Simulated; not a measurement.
Level of theory: DFT PBE, scalar-relativistic, plane waves, PAW. Several structures of Ge₄I were relaxed, and the powder pattern of one of them was computed from 10° to 70° in 2θ (λ = 1.5406 Å; lines under 1 % are left out).

Cu Kα1 powder pattern (kinematic, no thermal factors).
2θ (°) (relative intensity): 14.58 (100), 14.92 (26), 20.68 (2), 25.59 (37), 29.40 (7), 30.09 (28), 33.12 (5), 33.59 (26), 36.36 (64), 42.06 (2), 42.57 (5), 44.75 (15), 44.87 (30), 45.84 (1), 47.31 (6), 47.43 (3), 49.89 (1), 50.78 (6), 52.58 (2), 54.45 (1), 54.87 (16), 55.40 (1), 56.79 (5), 57.10 (7), 57.61 (16), 61.00 (5), 62.56 (3), 63.09 (2), 63.47 (1), 63.95 (10), 64.62 (4), 65.14 (4), 65.99 (1), 69.51 (7)

Question: Which structure gives it?
A.

```
Ge I
1.0
     2.74586   -1.78131    0.00000
     2.74586    1.78131    0.00000
    -1.13530    0.00000   12.99068
Ge I
4 1
Cartesian
  2.0255 0.0000 9.3862
  3.9831 0.0000 7.5093
  0.3733 0.0000 5.4814
  2.3309 0.0000 3.6045
  0.0000 0.0000 0.0000
```

B.

```
Ge I
1.0
    -2.24938    4.88634    3.07003
     2.24938   -4.88634    3.07003
     2.24938    4.88634   -3.07003
Ge I
4 1
Direct
  0.40852 0.69687 0.71166
  0.22829 0.36090 0.86739
  0.98521 0.69687 0.28835
  0.49350 0.36090 0.13261
  0.88411 0.38411 0.50000
```

C.

```
Ge I
1.0
     6.07083    0.00000    0.00000
     0.00000    6.07083    0.00000
     0.00000    0.00000    5.93433
Ge I
4 1
Direct
  0.20991 0.50000 0.00000
  0.79009 0.50000 0.00000
  0.50000 0.79009 0.00000
  0.50000 0.20991 0.00000
  0.50000 0.50000 0.50000
```

Answer: C. Its strongest line, at 2θ = 14.58°, has d = λ/(2 sin θ) = 6.071 Å and is the (1 0 0) reflection of the conventional P4/mmm cell with a = 6.071 Å, c = 5.934 Å. The others have their strongest lines at 33.6° (A); 24.5° (B).

The cells needn't be stable.
